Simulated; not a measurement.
**O started in the widest void in orthorhombic Pca2_1 HfO2, 97 atoms, charge −2 (first site at 0.503, 0.176, 0.383 in fractions of the cell)**

All numbers come from an electronic-structure code (PAW, plane waves, no spin–orbit coupling) at the single k point (¼, ¼, ¼) without its symmetry partners. The atoms were relaxed with PBEsol in a fixed cell; other functionals are single points on those atoms unless said otherwise. The valence top and gap of the host come from the perfect supercell at Γ, which can miss a band edge that doesn't fold there, HSE06 (atoms relaxed with HSE06) gap 6.24 eV. The charge correction uses an assumed dielectric constant of 28.

Relaxed structure:

```cif
data_structure
_symmetry_space_group_name_H-M 'P 1'
_symmetry_Int_Tables_number 1
_cell_length_a 10.4566
_cell_length_b 10.0346
_cell_length_c 10.0831
_cell_angle_alpha 90.000
_cell_angle_beta 90.000
_cell_angle_gamma 90.000
_cell_volume 1057.99
loop_
_atom_site_label
_atom_site_type_symbol
_atom_site_fract_x
_atom_site_fract_y
_atom_site_fract_z
_atom_site_occupancy
Hf1 Hf 0.01377 0.13427 0.12350 1
Hf2 Hf 0.01617 0.13427 0.62413 1
Hf3 Hf 0.01206 0.63607 0.12678 1
Hf4 Hf 0.01574 0.63587 0.62442 1
Hf5 Hf 0.51993 0.12967 0.11323 1
Hf6 Hf 0.51697 0.13338 0.61878 1
Hf7 Hf 0.51587 0.63257 0.12932 1
Hf8 Hf 0.51535 0.63859 0.62222 1
Hf9 Hf 0.48337 0.35891 0.37427 1
Hf10 Hf 0.48213 0.36802 0.87079 1
Hf11 Hf 0.48792 0.88653 0.38181 1
Hf12 Hf 0.47949 0.86826 0.87023 1
Hf13 Hf 0.98270 0.36551 0.37166 1
Hf14 Hf 0.98242 0.36753 0.87524 1
Hf15 Hf 0.98535 0.86764 0.37540 1
Hf16 Hf 0.97894 0.86760 0.88116 1
Hf17 Hf 0.26706 0.36713 0.12230 1
Hf18 Hf 0.26437 0.36962 0.62570 1
Hf19 Hf 0.26788 0.86697 0.12432 1
Hf20 Hf 0.26277 0.86490 0.62612 1
Hf21 Hf 0.76426 0.36339 0.12229 1
Hf22 Hf 0.76690 0.37170 0.62422 1
Hf23 Hf 0.74975 0.87888 0.13665 1
Hf24 Hf 0.76941 0.86719 0.62751 1
Hf25 Hf 0.23305 0.13738 0.37301 1
Hf26 Hf 0.23287 0.13270 0.87466 1
Hf27 Hf 0.23697 0.63520 0.37307 1
Hf28 Hf 0.23132 0.63445 0.87629 1
Hf29 Hf 0.72488 0.13267 0.38555 1
Hf30 Hf 0.73180 0.13571 0.86175 1
Hf31 Hf 0.73748 0.63025 0.37765 1
Hf32 Hf 0.73029 0.63656 0.87821 1
O1 O 0.17979 0.03599 0.05637 1
O2 O 0.18546 0.03742 0.55401 1
O3 O 0.18070 0.53560 0.05491 1
O4 O 0.18287 0.53809 0.55393 1
O5 O 0.68772 0.03988 0.03140 1
O6 O 0.70204 0.05055 0.58447 1
O7 O 0.68135 0.53281 0.05279 1
O8 O 0.68549 0.54604 0.56168 1
O9 O 0.31720 0.46528 0.30220 1
O10 O 0.31310 0.46474 0.80654 1
O11 O 0.31783 0.96856 0.30565 1
O12 O 0.30670 0.96057 0.80745 1
O13 O 0.81622 0.46356 0.30176 1
O14 O 0.81502 0.46775 0.80721 1
O15 O 0.81449 0.96528 0.32055 1
O16 O 0.81820 0.96376 0.80710 1
O17 O 0.43229 0.46516 0.05343 1
O18 O 0.43271 0.46826 0.55558 1
O19 O 0.42177 0.97186 0.03899 1
O20 O 0.43356 0.95118 0.58228 1
O21 O 0.93209 0.46503 0.05554 1
O22 O 0.93233 0.46777 0.55121 1
O23 O 0.92915 0.96452 0.06366 1
O24 O 0.93977 0.96176 0.55874 1
O25 O 0.06586 0.03794 0.30557 1
O26 O 0.06208 0.03762 0.80774 1
O27 O 0.06597 0.53677 0.30526 1
O28 O 0.06526 0.53477 0.80298 1
O29 O 0.58888 0.97731 0.22899 1
O30 O 0.56113 0.03926 0.80498 1
O31 O 0.56699 0.52569 0.30715 1
O32 O 0.56273 0.53942 0.80444 1
O33 O 0.38261 0.22752 0.24341 1
O34 O 0.38069 0.23069 0.74584 1
O35 O 0.38597 0.73622 0.24885 1
O36 O 0.37845 0.72688 0.74951 1
O37 O 0.88212 0.23108 0.24623 1
O38 O 0.88353 0.23568 0.74536 1
O39 O 0.88599 0.73471 0.25255 1
O40 O 0.88170 0.73102 0.75149 1
O41 O 0.13241 0.27184 0.24844 1
O42 O 0.13203 0.26931 0.74901 1
O43 O 0.13524 0.77058 0.25000 1
O44 O 0.12890 0.76943 0.75161 1
O45 O 0.63177 0.25810 0.24591 1
O46 O 0.62901 0.27576 0.74597 1
O47 O 0.64231 0.74589 0.24907 1
O48 O 0.63161 0.77286 0.75017 1
O49 O 0.11433 0.27128 0.49894 1
O50 O 0.11568 0.27035 0.99876 1
O51 O 0.11818 0.76980 0.49898 1
O52 O 0.11438 0.76991 0.00187 1
O53 O 0.62600 0.29149 0.50125 1
O54 O 0.61635 0.27244 0.99481 1
O55 O 0.62134 0.78010 0.49825 1
O56 O 0.60917 0.77179 0.00180 1
O57 O 0.35943 0.23894 0.49895 1
O58 O 0.36508 0.23349 0.99472 1
O59 O 0.36817 0.73233 0.49695 1
O60 O 0.36365 0.73068 0.99960 1
O61 O 0.86764 0.23139 0.49630 1
O62 O 0.86546 0.23148 0.99449 1
O63 O 0.87030 0.73086 0.50090 1
O64 O 0.86143 0.73249 0.00270 1
O65 O 0.53558 0.08430 0.42004 1
```

Chemical potentials μ are those of reference phases of the elements at zero temperature by the same functional (the usual solids, diamond for C, grey Sn, and the molecules H2, N2, O2, F2, Cl2, Br2 and S8).

| functional | E(defect) − E(host) − Σ nμ + q·E_VBM (eV) | monopole (eV) | alignment (eV) | formation energy at E_F = VBM (eV) | moment (μB) | wall time, shared host |
| --- | --- | --- | --- | --- | --- | --- |
| HSE06 (atoms relaxed with HSE06) | 6.56 | 0.29 | -0.26 | 6.59 | 0 (no spin) | 94 s on NVIDIA GB200 (relaxation) |

HSE06 (atoms relaxed with HSE06) one-electron levels near the gap (the ten most localised at most), from the host's valence top, not corrected for the charge's images:

```
level (eV)  spin  filling  atoms sharing it  element of the atom with most weight
     -0.30  both     2.00              36.8                                spread
     -0.28  both     2.00              37.5                                spread
     -0.21  both     2.00              33.1                                spread
     -0.20  both     2.00              22.1                                     O
     -0.18  both     2.00              33.6                                spread
      0.06  both     2.00               7.2                                     O
      0.31  both     2.00               5.5                                     O
      6.09  both     0.00              50.9                                spread
      6.18  both     0.00              51.4                                spread
      6.37  both     0.00              38.4                                spread
```

All elements are taken at their own reference at once; growth conditions shift these energies, within the limits that competing phases set.

One k point and a cell of this size can leave errors of several tenths of an eV in such numbers.
